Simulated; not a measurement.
All numbers below come from DFT PBE, scalar-relativistic, plane waves, PAW. Settings: cutoff 420 eV, Γ-centred meshes spaced at most about 0.3 Å⁻¹, and about 0.25 Å⁻¹ or finer for metals (2π included), Gaussian smearing. No spin polarisation.

All energies are static (0 K, no zero-point motion).

Task: Order these relaxed structures of Ti4RuC by energy, lowest first, with the energy over the lowest of them.
1.

```
CELL_PARAMETERS angstrom
3.07957 0.00000 0.00000
0.00000 3.07957 0.00000
0.00000 0.00000 17.97233
ATOMIC_POSITIONS crystal
Ti 0.00000 0.50000 0.65459
Ti 0.50000 0.00000 0.17725
Ti 0.50000 0.00000 0.94373
Ti 0.00000 0.50000 0.82275
Ti 0.00000 0.50000 0.05627
Ti 0.50000 0.00000 0.34541
Ti 0.50000 0.00000 0.55269
Ti 0.00000 0.50000 0.44731
Ru 0.50000 0.00000 0.74176
Ru 0.00000 0.50000 0.25825
C 0.50000 0.00000 0.06192
C 0.00000 0.50000 0.93808
```

2.

```
CELL_PARAMETERS angstrom
3.02104 0.00000 0.00000
-1.51052 2.61630 0.00000
0.00000 0.00000 11.10484
ATOMIC_POSITIONS crystal
Ti 0.33333 0.66667 0.60807
Ti 0.66667 0.33333 0.39193
Ti 0.33333 0.66667 0.17262
Ti 0.66667 0.33333 0.82738
Ru 0.00000 0.00000 0.00000
C 0.00000 0.00000 0.50000
```

Result: 1 (0 meV/atom), 2 (158 meV/atom). Forms: cell 1 P4/nmm; cell 2 P-3m1. Counting Ru or Ti atoms around C (for each partner element, those within 1.25 times its shortest distance or 1.15 times the sum of covalent radii, where it is the nearest in units of that sum or under 1.3): cell 1 has C 6; cell 2 has C 6. Both come from invented guesses.

Cells relaxed within their symmetry can be saddle points. Some candidate types were left out of the draw beforehand, so a known form may be missing.
